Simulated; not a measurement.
# SrMgTa3Sb: a bulk modulus from differences

The structure comes from a generated guess, relaxed at this level; another structure or a mixture of phases may lie lower.

Level of theory: DFT PBE, scalar-relativistic, plane waves, PAW. Plane waves to 420 eV, a 6×8×6 mesh through Γ for the 6-atom cell and 0.10 eV Gaussian smearing; no spin polarisation.

Space group P2/m (No. 10). a = 5.750 Å, b = 4.675 Å, c = 6.019 Å, α = 90.00°, β = 115.65°, γ = 90.00°
```
atom  site  symmetry       x       y       z
  Sr    1c       2/m  0.0000  0.0000  0.5000
  Mg    1h       2/m  0.5000  0.5000  0.5000
  Ta    2m         m  0.3406  0.0000  0.1278
  Ta    1e       2/m  0.5000  0.5000  0.0000
  Sb    1b       2/m  0.0000  0.5000  0.0000
```

The cell was set to several volumes, with shape and atoms relaxed at each where symmetry leaves them free. Pressure is positive in compression, and energies count from the lowest row. No row has a gap on its mesh.

```
row  V (Å³/atom)  P (GPa)  ΔE (meV/atom)
  1       21.391    11.68           94.3
  2       22.120     8.00           49.8
  3       22.849        ?              ?
  4       23.579     2.17            4.9
  5       24.308    -0.02            0.0
  6       25.037    -1.89            4.5
  7       25.766    -3.44           16.8
  8       26.739    -5.05           43.1
```

Question: Find B = −V·ΔP/ΔV from rows 4 and 6 and from rows 1 and 2, and from the two its slope B′ and its value B0 at zero pressure.

Answer: Rows 4 and 6 give −(23.579 + 25.037)/2 × (-1.89 − (2.17))/(25.037 − 23.579) = 67.7 GPa at a mean pressure of 0.14 GPa. Rows 1 and 2 give −(21.391 + 22.120)/2 × (8.00 − (11.68))/(22.120 − 21.391) = 109.8 GPa at a mean pressure of 9.84 GPa. So B′ = (109.8 − 67.7)/(9.84 − (0.14)) = 4.34 and B0 = 67.7 − 4.34 × (0.14) = 67.1 GPa. A third-order Birch–Murnaghan fit to all the energies gives B0 = 67.9 GPa and B′ = 4.7.

Question: Estimate the pressure and energy of row 3.

Answer: From row 5, V0 = 24.308 × (1 + (-0.02)/67.1) = 24.301 Å³/atom. Murnaghan's form P = (B0/B′)·[(V0/V)^B′ − 1] gives (67.1/4.34) × [(24.301/22.849)^4.34 − 1] = 4.74 GPa; the computed pressure is 4.86 GPa, so the estimate is off by -0.12 GPa. The work of compression from row 4, with the mean of the two pressures, gives ΔE = 4.9 + (4.74 + 2.17)/2 × (23.579 − 22.849)/160.2 × 1000 = 20.6 meV/atom (1 eV/Å³ = 160.2 GPa); the computed value is 20.8 meV/atom.

These runs have no spin–orbit coupling, which can matter for Sb and Ta. All volumes keep the k mesh of the relaxed cell. A later test with randomly moved atoms came back to the same energy, though modes that don't fit the test's cell weren't probed.

Wall time of the runs with 6 atoms in the input, where recorded: PBE cell relaxation (2 runs), 19 to 90 s each; PBE fixed-volume relaxation (7 runs), 67 to 95 s each. They ran on one thread of Intel Xeon 6975P-C (Granite Rapids). Launch command: `dft run input.yaml --threads 1 --pin off --max-ram 2560MiB --backend cpu --events-out ev --progress --plain --runs-dir out`. Each time covers all that its run computed. The hosts were shared, and the program was a development build.
